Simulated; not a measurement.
The guess for CoO was made by a generator: 4-connected net, two elements alternating (Pm-3m, No. 221). Lengths were set from tabulated atomic sizes, so they are only a guess.

Space group Pm-3m (No. 221). a = 3.622 Å, b = 3.622 Å, c = 3.622 Å, α = 90.00°, β = 90.00°, γ = 90.00°
```csv
atom,site,symmetry,x,y,z
Co,3d,4/mm.m,0.0000,0.5000,0.0000
O,3c,4/mm.m,0.5000,0.0000,0.5000
```

Level of theory: DFT PBE, scalar-relativistic, plane waves, PAW. Cutoff 420 eV, Gaussian smearing, Γ-centred meshes. Cell and atoms relax first on a coarse mesh and then on a finer one. In between, the cell is made exact in the group found at 0.06 Å. In metals the finer mesh still leaves noise of several meV/atom or more. The steps can't lower the symmetry of their start. Collinear spin, starting moments Co 3.0 (×3) μB.

A guess keeps its type if space group and coordination stay and the shape of the cell changes little (axis ratios within about 15 %, angles within 6°); the volume may change.

Question: Will the relaxed cell still be of the starting type?

Answer: It keeps its type: symmetry leaves only the cell edge free. The symmetry stays Pm-3m (No. 221). The volume per atom grows by 17.3 %, from 7.9 to 9.3 Å³. The shortest distance goes from 1.81 Å (Co–O) to 1.91 Å (Co–O). Counting neighbours within 15 % of an atom's shortest distance, the start has Co 4, O 4 and the end Co 4, O 4.

The last run used collinear spin, a 10×10×10 mesh for its 6-atom cell and Gaussian smearing of 0.10 eV. In such compounds of Co a zero gap at this level may well be an artefact, since no Hubbard U is applied. Another magnetic order may lie lower. A structure relaxed within its symmetry needn't be a true minimum.

Wall-clock times with 6 atoms in the input, where recorded: PBE single point, 8.8 s; PBE cell relaxation (2 runs), 58 to 85 s each. They ran on one thread of Arm Neoverse V2. Launch command: `dft run input.yaml --threads 1 --pin off --max-ram 2560MiB --backend cpu --events-out ev --progress --plain --runs-dir out`. The times give a sense of scale, and aren't a controlled comparison. The hosts were shared, and the program was a development build.
